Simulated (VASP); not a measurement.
# GeSe: polarisability of a molecule

GeSe, molecule in box, 2 atoms in the cell. PBE; PAW potentials Ge_d, Se (PBE set).

Vacuum between images (Å): 13; Field step (eV/Å): 0.02; Starting geometry: molecule relaxed first with the same functional.

## Input

INCAR.step1:
```
ALGO = Normal
DIPOL = 0.5 0.5 0.5
EDIFF = 1E-7
EFIELD = -0.02
ENCUT = 460
GGA = PE
IDIPOL = 1
ISMEAR = 0
ISYM = 0
LASPH = True
LCHARG = False
LDIPOL = True
LREAL = False
LWAVE = False
NELM = 120
PREC = Accurate
SIGMA = 0.01
```

INCAR.step2, as INCAR.step1 but for:
```
- EFIELD = -0.02
+ EFIELD = 0.02
```

INCAR.step3, as INCAR.step2 but for:
```
- EFIELD = 0.02
- IDIPOL = 1
+ EFIELD = -0.02
+ IDIPOL = 2
```

INCAR.step4, as INCAR.step3 but for:
```
- EFIELD = -0.02
+ EFIELD = 0.02
```

INCAR.step5, as INCAR.step4 but for:
```
- EFIELD = 0.02
- IDIPOL = 2
+ EFIELD = -0.02
+ IDIPOL = 3
```

INCAR.step6, as INCAR.step5 but for:
```
- EFIELD = -0.02
+ EFIELD = 0.02
```

KPOINTS:
```
Automatic mesh
0
Gamma
  1 1 1
  0 0 0
```

POSCAR:
```
GeSe
1.0
   15.1600000000      0.0000000000      0.0000000000
    0.0000000000     15.1600000000      0.0000000000
    0.0000000000      0.0000000000     15.1600000000
Ge Se
1 1
Direct
    0.5000000001      0.4999999998      0.4287920784
    0.4999999999      0.5000000002      0.5712079216
```

Commands (each step's output is kept before the next begins):
```
cat potpaw_PBE.64/Ge_d/POTCAR potpaw_PBE.64/Se/POTCAR > POTCAR
cp INCAR.step1 INCAR
mpirun -np 4 vasp_gam > vasp.out
rm WAVECAR CHG
cp INCAR.step2 INCAR
mpirun -np 4 vasp_gam > vasp.out
rm WAVECAR CHG
cp INCAR.step3 INCAR
mpirun -np 4 vasp_gam > vasp.out
rm WAVECAR CHG
cp INCAR.step4 INCAR
mpirun -np 4 vasp_gam > vasp.out
rm WAVECAR CHG
cp INCAR.step5 INCAR
mpirun -np 4 vasp_gam > vasp.out
rm WAVECAR CHG
cp INCAR.step6 INCAR
mpirun -np 4 vasp_gam > vasp.out
```

## Result

- Mean polarisability (Å³): 9.09
- Along x, y and z of the box (Å³): 7.19, 7.19, 12.88

VASP 6.6.1 took 524 s on 4 cores (Intel Xeon Platinum 8375C @ 2.90GHz (Ice Lake)), a shared host.
